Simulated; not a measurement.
# Two states of Sr$_{8}$Co$_{3}$O$_{12}$

```
CELL_PARAMETERS angstrom
4.68345 5.00897 -0.10649
4.76706 -5.09057 0.00663
1.60693 0.11061 -10.73123
ATOMIC_POSITIONS crystal
Sr 0.21766 0.22005 0.73000
Sr 0.21495 0.71708 0.72801
Sr 0.71494 0.21586 0.72737
Sr 0.71659 0.72105 0.72749
Sr 0.28272 0.28412 0.27021
Sr 0.28163 0.78404 0.26927
Sr 0.78232 0.27912 0.27202
Sr 0.78340 0.77754 0.27259
O 0.00279 0.00932 0.65430
O 0.99763 0.49985 0.65708
O 0.49917 0.00040 0.65574
O 0.50181 0.49478 0.65664
O 0.00664 0.99692 0.34461
O 0.99882 0.49568 0.34261
O 0.49827 0.99794 0.33986
O 0.49758 0.49761 0.34383
Co 0.99843 0.00261 0.49881
Co 0.00315 0.50380 0.50026
Co 0.50128 0.99829 0.49953
O 0.25444 0.24819 0.50306
O 0.25366 0.74614 0.49985
O 0.75092 0.25048 0.50057
O 0.75153 0.75078 0.49652
```

The numbers come from plane-wave PAW DFT: PBE, 420 eV, 3×3×2 (shifted by 0.5, 0.5, 0 steps) k points, fermi-dirac occupations (width 0.1 eV). Nothing was relaxed. The cell carries a charge of +1 e on a uniform background.

State A: Co17 up, Co18 up, Co19 up (collinear spin). State B: Co17 up, Co18 down, Co19 up (collinear spin).

Compare the two self-consistent states.

State B is lower by 11.1 meV an atom at zero smearing; in free energy at this smearing B lies -9.2 meV an atom from A.

| state | free energy (meV/atom) | largest moment in a small sphere (μB) | net moment (μB/cell) | gap on mesh (eV) | pressure (GPa) | largest force (eV/Å) |
| --- | --- | --- | --- | --- | --- | --- |
| A | 9.2 | 2.05 | 8.92 | metal | n/a | 3.90 |
| B | 0.0 | 2.26 | 3.04 | metal | n/a | 3.91 |

Origin: a cell with a point defect, so it need not be a known compound. Caveats: semilocal functionals often miss the gap of such magnets; the k mesh is coarse if the cell is a metal; atoms or cell far from equilibrium; charged cell with a uniform background.

Run times: of two timed runs behind this (inputs of 23 atoms), the shorter took 2.2 min of wall time and the longer 2.8 min, on 4 threads (processor not recorded). The program was a development build.
